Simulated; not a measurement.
**CrB: equation of state with PBE**

CrB:

```xyz
2
Lattice="0.0000 2.0797 2.0797 2.0797 0.0000 2.0797 2.0797 2.0797 0.0000" Properties=species:S:1:pos:R:3 pbc="T T T"
Cr    2.0797    2.0797    2.0797
B     0.0000    0.0000    0.0000
```

The cell was built by a generator and needn't be a form met in nature.

```yaml
Program: an electronic-structure code
Task: equation of state
Functional: PBE
Potentials_or_basis: all-electron LAPW, scalar-relativistic
Basis_error_allowed: 0.0005 eV/atom
k_mesh: 11 × 11 × 11
Occupations: fermi-dirac, width 0.05 eV
Spin: collinear spin, ferromagnetic start
Starting_moments: "[3.0, 0.0] μB"
```

| Quantity | Value |
| --- | --- |
| Equilibrium volume | 8.99 Å³/atom |
| Bulk modulus | 259 GPa |
| Pressure derivative of the bulk modulus | 4.1 |

Energy against volume, from the lowest point:
| volume (Å³/atom) | energy (meV/atom) |
| --- | --- |
| 8.455 | 28.77 |
| 8.635 | 12.30 |
| 8.815 | 2.94 |
| 8.995 | 0.00 |
| 9.175 | 2.87 |
| 9.355 | 11.00 |
| 9.534 | 23.87 |

All runs of the series together: 68 s on 2 threads of Intel(R) Xeon(R) Platinum 8375C CPU @ 2.90GHz (Ice Lake) (shared host).

Caveat: the starting moments weren't kept.
